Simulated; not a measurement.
LuAg3Te3: competing structures

Computed with an electronic-structure code, DFT PBE, scalar-relativistic, plane waves, PAW. All cells share a 420 eV cutoff and Γ-centred k meshes spaced at most about 0.3 Å⁻¹ (about 0.25 or finer for metals, 2π included). No spin polarisation.

Formation energies are uncorrected and refer to the elements' standard structures at the same level.

All energies are static (0 K, no zero-point motion). Larger cells and other orderings weren't all tried, so the list isn't exhaustive. Weakly bound directions are ill-defined at this level, which has no dispersion term (I4mm), and this can change margins and order among such cells. Spin–orbit coupling, which can matter for Te, is left out. The reference form of Te is held partly by dispersion forces, which this level lacks.

Invented guesses were relaxed alike, and ends that match in structure were merged. ΔE counts from the first row. Coordination counts Te atoms around Ag and Lu (those within 1.25 times the shortest such distance or 1.15 times the sum of covalent radii; a plus sign parts nearer from farther groups; a slash parts the counts of unlike sites).

| # | reached from | type and space group | atoms | Å³/atom | coordination | ΔE (meV/atom) | gap on mesh (eV) |
| --- | --- | --- | --- | --- | --- | --- | --- |
| 1 | random cell | I4mm (No. 107) | 7 | 32.0 | Lu 5, Ag 3/4 | 0 | 0.00 |
| 2 | random cell | Pm-3m (No. 221) | 7 | 30.5 | Lu 6, Ag 4 | 45 | 0.00 |
| 3 | random cell | P6/mmm (No. 191) | 7 | 25.0 | Lu 2+6, Ag 2+4 | 91 | 0.00 |
| 4 | Tl3AsS3 type (R3m) | R3m (No. 160) | 7 | 26.1 | Lu 6, Ag 3+2 | 121 | 0.00 |
| 5 | random cell | P-6m2 (No. 187) | 7 | 26.7 | Lu 6, Ag 4 | 140 | 0.00 |
| 6 | random cell | P4mm (No. 99) | 7 | 28.0 | Lu 4, Ag 4/6 | 170 | 0.00 |

The lowest: Space group I4mm (No. 107), tetragonal, a = 5.462 Å, c = 14.994 Å. Around Lu lie 5 Te at 2.93–2.94 Å and 4 Ag at 3.25 Å; around Ag on a site of symmetry 2mm lie 3 Te at 2.85–2.97 Å, 2 Ag at 3.21 Å and 2 Lu at 3.25 Å; around Ag on a site of symmetry 4mm lie 4 Te at 2.96 Å and 4 Ag at 3.21 Å; Te on a site of symmetry 4mm has 1 Lu at 2.93 Å and 4 Ag at 2.97 Å; around Te on a site of symmetry 2mm lie 3 Ag at 2.85–2.96 Å and 2 Lu at 2.94 Å. Its energy over the elements is −0.36 eV/atom. It lies below the elements, which doesn't yet make it stable against other compounds or structures. An observed structure of this formula, if there is one, may be missing.

```
Lu Ag Te
1.0
    -2.73119    2.73119    7.49708
     2.73119   -2.73119    7.49708
     2.73119    2.73119   -7.49708
Lu Ag Te
1 3 3
Direct
  0.90144 0.90144 0.00000
  0.51930 0.01930 0.50000
  0.01930 0.51930 0.50000
  0.40629 0.40629 0.00000
  0.09662 0.09662 0.00000
  0.32937 0.82937 0.50000
  0.82937 0.32937 0.50000
```

The second: Space group Pm-3m (No. 221), cubic, a = 5.980 Å. Around Lu lie 6 Te at 2.99 Å; around Ag lie 4 Te at 2.99 Å; Te has 2 Lu at 2.99 Å and 4 Ag at 2.99 Å. Counting Te atoms around Ag and Lu, the first has Lu 5, Ag 3/4 and the second has Lu 6, Ag 4. Cells relaxed within their symmetry can be saddle points.

Space group Pm-3m (No. 221). a = 5.980 Å, b = 5.980 Å, c = 5.980 Å, α = 90.00°, β = 90.00°, γ = 90.00°
| atom | site | symmetry | x | y | z |
| --- | --- | --- | --- | --- | --- |
| Lu | 1a | m-3m | 0.0000 | 0.0000 | 0.0000 |
| Ag | 3c | 4/mm.m | 0.0000 | 0.5000 | 0.5000 |
| Te | 3d | 4/mm.m | 0.5000 | 0.0000 | 0.0000 |

Some structure types and database cells were kept out of the candidates from the start, so a known form may be missing.
